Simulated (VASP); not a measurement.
The system is LuN.

```
Lu N
1.0
     0.00000    2.36891    2.36891
     2.36891    0.00000    2.36891
     2.36891    2.36891    0.00000
Lu N
1 1
Direct
  0.00000 0.00000 0.00000
  0.50000 0.50000 0.50000
```

The cell was built by a generator and needn't be a form met in nature.

Base run:

- Program: VASP 6.6.1
- Functional: PBE
- Potentials or basis: VASP PAW PBE potentials, release 64 (Lu, N)
- Cutoff: 520 eV
- k mesh: 6 × 6 × 6, shifted
- Occupations: fermi-dirac, width 0.02 eV
- Spin: no spin polarisation

Its results: band gap on the k mesh 0.75 eV, indirect (least direct gap 1.28 eV); pressure 3.7 GPa.

Question: The run is repeated on the same cell with these changes: k mesh from 6 × 6 × 6, shifted to 6 × 6 × 6; further incar settings from ALGO = Normal; EDIFF = 1e-07; NBANDS = 22; ISYM = 0 to ALGO = Fast; EDIFF = 1e-06; NBANDS = 22. What comes out?

Answer: Band gap on the k mesh none (metal or under the smearing width); pressure 4.0 GPa.

Caveats: some runs use coarse meshes; spin-orbit coupling is left out, which moves the levels of the heavy elements (some runs).

A k mesh can miss the band edges.

Of two timed runs behind this (PBE single point; inputs of 2 atoms), the shorter took 14 s of wall time and the longer 2.6 min, on one MPI rank of Intel Xeon 6975P-C (Granite Rapids). Launch command: `mpirun -np 1 vasp_std > vasp.out`. The hosts were shared with other jobs, which can slow a run.
